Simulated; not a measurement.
**What DFT gives for LuN**

```
Lu N
1.0
     0.00000    2.45025    2.45025
     2.45025    0.00000    2.45025
     2.45025    2.45025    0.00000
Lu N
1 1
Direct
  0.00000 0.00000 0.00000
  0.50000 0.50000 0.50000
```

The numbers come from plane-wave PAW DFT: PBE, no spin polarisation, 420 eV, 12×12×12 Γ-centred k points, fermi-dirac occupations (width 0.1 eV). Nothing was relaxed.

**Question.** What is the band gap?

**Answer.** The gap is 0.18 eV, indirect (the least direct gap found is 0.85 eV).

**Question.** How is the charge shared?

**Answer.** Bader charges in e: Lu +1.89, N -1.89. In the mean Lu gives up most and N takes most.

**Question.** Are the atoms at rest?

**Answer.** The forces vanish by the symmetry of the sites.

**Question.** Describe some of the short contacts.

**Answer.** Lu–N at 2.45 Å: least valence density 0.34 e/Å³ and ELF 0.19 there. These are pseudo-fields; inside the PAW spheres they differ from the all-electron ones.

**Question.** What is the character of the valence top and the conduction bottom?

**Answer.** Within 0.7 eV of the edges, the states project mainly on N p (82 %) below the gap and on Lu d (87 %) above it.

Origin: a known structure type with other elements, at an estimated volume, so it need not be a known compound. Caveats: the gap is not wide against the smearing.

Run time: the run behind this (2 atoms in its input) took 7.7 s (wall time) on one thread (processor not recorded). The program was a development build.
